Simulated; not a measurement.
An input and the part of its output that reports the observables at the nuclei.

The cell is a refined structure from the COD, relaxed with PBE at fixed cell and then changed (volume scaled by 1.06, ions relaxed).

```yaml
crystal:
  lattice:
    - [3.6339000991, 0.0, 0.0]
    - [0.0, 11.7377828117, 0.0]
    - [0.0, 0.0, 4.4536688083]
  atoms:
    - { symbol: V, position: [0.0, 0.8514993814, 0.1132758753] }
    - { symbol: V, position: [0.0, 0.1485006186, 0.1132758753] }
    - { symbol: V, position: [0.5, 0.3514993814, 0.8867241247] }
    - { symbol: V, position: [0.5, 0.6485006186, 0.8867241247] }
    - { symbol: O, position: [0.0, 0.8549974229, 0.4758663628] }
    - { symbol: O, position: [0.0, 0.1450025771, 0.4758663628] }
    - { symbol: O, position: [0.5, 0.3549974229, 0.5241336372] }
    - { symbol: O, position: [0.5, 0.6450025771, 0.5241336372] }
    - { symbol: O, position: [0.0, 0.6809045575, 0.994680789] }
    - { symbol: O, position: [0.0, 0.3190954425, 0.994680789] }
    - { symbol: O, position: [0.5, 0.1809045575, 0.005319211] }
    - { symbol: O, position: [0.5, 0.8190954425, 0.005319211] }
    - { symbol: O, position: [0.0, 0.0, 1.0016859307] }
    - { symbol: O, position: [0.5, 0.5, -0.0016859307] }
kpoints:
  mp_grid: { grid: [7, 2, 6] }
scf:
  occupations: { method: fermi_dirac, width: 0.02 }
hamiltonian:
  xc: pbe
  pseudopotentials: { kind: paw }
output:
  forces: true
  stress: true
  populations: true
  efg:
    quadrupole_moments_barn: { V: -0.052, O: -0.02558 }
    contact_densities: true
  write_density: true
  write_potential: true
  elf: true
  volumetric_format: npy
relax:
  f_tol: 0.02
  max_steps: 60
```

```sh
dft run input.yaml --threads 4 --pin off --max-ram 8192MiB --backend cpu --events-out ev --progress --plain --runs-dir out
```

The run relaxes the ions first, and the block belongs to the relaxed positions.

Of the output, the block on the nuclei alone is shown; the set-up, the SCF iterations, energies, forces and stress are cut. One atom of each set with nearly equal values is shown.

```
--- PAW observables at the nuclei: V_zz in 10²¹ V/m², potentials from the cell's mean, atoms counted from 1 ---
  atom   1  V  V_zz =    -1.009949   η = 0.5486   by run symmetry: allowed   C_q = +1.2699 MHz
            electrostatic potential = -2684.365661 V   contact ρ = 66017.046113 e/Å³
  atom   5  O  V_zz =    -1.236681   η = 0.7306   by run symmetry: allowed   C_q = +0.7649 MHz
            electrostatic potential = -619.313323 V   contact ρ = 2162.426822 e/Å³
  atom   9  O  V_zz =    -5.527343   η = 0.7049   by run symmetry: allowed   C_q = +3.4188 MHz
            electrostatic potential = -619.368263 V   contact ρ = 2157.469527 e/Å³
  atom  13  O  V_zz =    -6.271291   η = 0.0177   by run symmetry: allowed   C_q = +3.8789 MHz
            electrostatic potential = -619.390478 V   contact ρ = 2158.709920 e/Å³
```

The relaxation (5 steps) took 42 s of wall time (2.4 min of CPU time) and 0.9 GiB at its peak, on 4 threads of Intel Xeon Platinum 8259CL CPU @ 2.50GHz (Skylake/Cascade Lake) (x86_64; 16 cores open to the job, memory cap 8.0 GiB, no GPU), a shared host with a load of 0.4 a core.
